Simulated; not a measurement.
**YSb (rocksalt): equation of state**

One table from this session's results is given with a row withheld; the runs are named, their logs left out.

Method: DFT PBE, scalar-relativistic, plane waves, PAW.

3 further runs of the same task are left out: 2 that didn't finish, 1 set aside as unsound or not needed.

## The structure to begin with

The structure is cubic, space group Fm-3m (No. 225). The conventional cell has a = 6.202 Å, b = 6.202 Å, c = 6.202 Å, α = 90.00°, β = 90.00°, γ = 90.00°. Y (site symmetry m-3m) is surrounded by 6 Sb at 3.10 Å. Sb (site symmetry m-3m) is surrounded by 6 Y at 3.10 Å.

Structure file:

```
Y Sb
1.0
     0.00000    3.10114    3.10114
     3.10114    0.00000    3.10114
     3.10114    3.10114    0.00000
Y Sb
1 1
Cartesian
  3.1011 3.1011 3.1011
  0.0000 0.0000 0.0000
```

An earlier run at PBE left this cell at 29.824 Å³/atom and 0.07 GPa (10×10×10 mesh).

Volume factors to run: 0.980, 1.020, 0.960, 1.040, 1.070, 1.100, 0.945.

The first run:

Input file input.yaml:

```yaml
crystal:
  lattice:
    - [0.0, 3.0803235444, 3.0803235444]
    - [3.0803235444, 0.0, 3.0803235444]
    - [3.0803235444, 3.0803235444, 0.0]
  atoms:
    - { symbol: "Y", position: [0.5, 0.5, 0.5] }
    - { symbol: Sb, position: [0.0, 0.0, 0.0] }
basis:
  ecutwfc: 420
  ecutrho_ratio: 4
kpoints:
  mp_grid: { grid: [10, 10, 10] }
hamiltonian:
  xc: pbe
scf:
  occupations: { method: gaussian, width: 0.05 }
output:
  forces: true
  stress: true
  eigenvalues: true
```

On the command line:

```console
$ dft run input.yaml --threads 2 --pin off --max-ram 2662MiB --backend cpu --events-out ev --progress --plain --runs-dir out
```

Among the steps run: Volume × 0.980; At 1.020 of the relaxed volume; Scaling the volume by 0.960; Volume × 1.040; Scaling the volume by 1.070; Volume × 1.100; Scaling the volume by 0.945.

One of the session's tables, all rows but one given; the rest of the session is left out.

It belongs to the step «Energy and pressure against volume». 

| volume (Å³/atom) | energy (meV/atom) | pressure (GPa) |
| --- | --- | --- |
| 28.183 | 19.36 | 3.87 |
| 28.631 | ? | ? |
| 29.227 | 2.61 | 1.33 |
| 29.824 | 0.00 | 0.07 |
| 30.420 | 1.89 | -1.08 |
| 31.017 | 7.86 | -2.11 |
| 31.911 | 23.53 | -3.47 |
| 32.806 | 46.25 | -4.65 |

Q: Estimate the row for volume (Å³/atom) = 28.631 from the others.

Worked estimate for «energy (meV/atom)». A straight line through the neighbours (28.183, 19.36) and (29.227, 2.61) gives 19.36 + (2.61 − 19.36) × (28.631 − 28.183) / (29.227 − 28.183) = 12.17; a parabola fitted to 3 rows on both sides gives 10.27.

As computed: energy (meV/atom): 10.16; pressure (GPa): 2.73. In «energy (meV/atom)» the line misses by +2.01 and the parabola by +0.11.

Timing: 8 of the runs behind this (PBE single point; inputs of 2 atoms) took 1.3 to 10 s of wall time each (median 1.6 s), on 2 threads of Arm Neoverse V1. The hosts were shared with other jobs. The program was a development build.
